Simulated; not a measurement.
# SrMn2As2 (P-3m1): equation of state

An exercise on one series of results from a longer session: the logs are not shown, and one member is left open.

Method: DFT r²SCAN, scalar-relativistic, plane waves, PAW.

### The system as given

Symmetry: P-3m1, No. 164, trigonal system. The conventional cell has a = 4.293 Å, b = 4.293 Å, c = 7.278 Å, α = 90.00°, β = 90.00°, γ = 120.00°. Sr (site symmetry -3m) is surrounded by 6 As at 3.17 Å. Around Mn (site symmetry 3m) lie 4 As at 2.52 to 2.61 Å. Around As (site symmetry 3m) lie 4 Mn at 2.52 to 2.61 Å and 3 Sr at 3.17 Å.

Coordinates:

```
CELL_PARAMETERS angstrom
4.29301 0.00000 0.00000
-2.14651 3.71786 0.00000
0.00000 0.00000 7.27787
ATOMIC_POSITIONS crystal
Sr 0.00000 0.00000 0.00000
Mn 0.33333 0.66667 0.61681
Mn 0.66667 0.33333 0.38319
As 0.33333 0.66667 0.27101
As 0.66667 0.33333 0.72899
```

This cell comes from an earlier session at r²SCAN: 23.232 Å³/atom at -0.01 GPa, on a 10×10×6 mesh. The large moments point both ways and cancel.

Volume factors to run: 0.980, 1.020, 0.960, 1.040.

Set-up of the first run:

Contents of input.yaml:

```yaml
crystal:
  lattice:
    - [4.2641992286, 0.0, 0.0]
    - [-2.1320996143, 3.6929048588, 0.0]
    - [0.0, 0.0, 7.2290244053]
  atoms:
    - { symbol: Sr, position: [0.0, 0.0, 4.0e-10] }
    - { symbol: Mn, position: [0.3333333333, 0.6666666667, 0.6168052968], spin: 4.48 }
    - { symbol: Mn, position: [0.6666666667, 0.3333333333, 0.3831947031], spin: -4.48 }
    - { symbol: As, position: [0.3333333333, 0.6666666667, 0.2710086933] }
    - { symbol: As, position: [0.6666666667, 0.3333333333, 0.7289913063] }
basis:
  ecutwfc: 500
  ecutrho_ratio: 4
kpoints:
  mp_grid: { grid: [10, 10, 6] }
hamiltonian:
  xc: r2scan
scf:
  occupations: { method: gaussian, width: 0.05 }
output:
  forces: true
  stress: true
  eigenvalues: true
  populations: true
magnetization:
  spin_polarized: true
relax:
  f_tol: 0.01
  max_steps: 40
  cell: { stress_tol: 0.1, fix: [volume] }
```

Command:

```console
> dft run input.yaml --threads 4 --pin off --max-ram 10240MiB --backend cpu --events-out ev --progress --plain --runs-dir out
```

Steps of the session up to this table: Volume × 0.980; Scaling the volume by 1.020; Volume × 0.960; Volume × 1.040.

One table of the session follows, with a row left open; its other results are not shown here.

It belongs to the step «Energy and pressure against volume». 

| volume (Å³/atom) | energy (meV/atom) | pressure (GPa) | gap (eV) | moment of atom 2 (μB) |
| --- | --- | --- | --- | --- |
| 22.303 | 6.85 | 2.45 | 0.30 | 4.01 |
| 22.767 | ? | ? | ? | ? |
| 23.232 | 0.00 | -0.01 | 0.41 | 4.07 |
| 23.697 | 1.61 | -1.07 | 0.46 | 4.10 |
| 24.161 | 6.14 | -2.03 | 0.51 | 4.13 |

Q: Estimate the row for volume (Å³/atom) = 22.767 from the others.

Worked estimate for «energy (meV/atom)». A straight line through the neighbours (22.303, 6.85) and (23.232, 0.00) gives 6.85 + (0.00 − 6.85) × (22.767 − 22.303) / (23.232 − 22.303) = 3.43; a parabola fitted to 3 rows on both sides gives 1.75.

**Answer.** energy (meV/atom): 1.64; pressure (GPa): 1.16; gap (eV): 0.36; moment of atom 2 (μB): 4.04. In «energy (meV/atom)» the line misses by +1.79 and the parabola by +0.11.

Caveats from the session: Warnings in the runs' records: stability check not made.

Timing: 5 of the runs behind this (inputs of 5 atoms) took 3.1 to 4.6 min of wall time each (median 3.2 min), on 4 threads of Arm Neoverse V1. The hosts were shared, so the times are rough. The program was a development build.
